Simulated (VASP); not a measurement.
A run of VASP 6.6.1 is set up as follows.

Contents of INCAR:

```
SYSTEM = Ce
  PREC = Accurate
  ENCUT = 520
  EDIFF = 1E-6
  ISMEAR = -1
  SIGMA = 0.05
  LREAL = .False.
  LASPH = .True.
  NELM = 150
  ALGO = Fast
  ISIF = 2
  LWAVE = .False.
  LCHARG = .True.
  ISPIN = 2
  MAGMOM = 1
  LORBIT = 11
  LMAXMIX = 6
  GGA = PE
  LELF = .True.
  LVHAR = .True.
  NBANDS = 16
```

The input KPOINTS:

```
Automatic mesh
0
Gamma
  14 14 14
  0 0 0
```

POSCAR

```
Ce
1.0
   -1.8980385343      1.8980385343      1.8980385343
    1.8980385343     -1.8980385343      1.8980385343
    1.8980385343      1.8980385343     -1.8980385343
Ce
1
Direct
    0.0000000000      0.0000000000      0.0000000000
```

Potentials or basis: VASP PAW PBE potentials, release 64 (Ce).

The run is started by

```console
$ cat potpaw_PBE.64/Ce/POTCAR > POTCAR
$ mpirun -np 1 vasp_std > vasp.out
```

(1) Estimate the net moment.

(2) Estimate the band gap on the k mesh.

(3) What does it give for the pressure?

Results:

(1) 0.00 μB per cell.

(2) none (metal or under the smearing width).

(3) -0.2 GPa.

Caveat: the magnetic or orbital state may not be the lowest; spin-orbit coupling is left out, which moves the levels of the heavy elements.

Timing: the PBE single point behind this took 57 s of wall time on one MPI rank of Intel Xeon 6975P-C (Granite Rapids). The host was shared, so the time is rough.
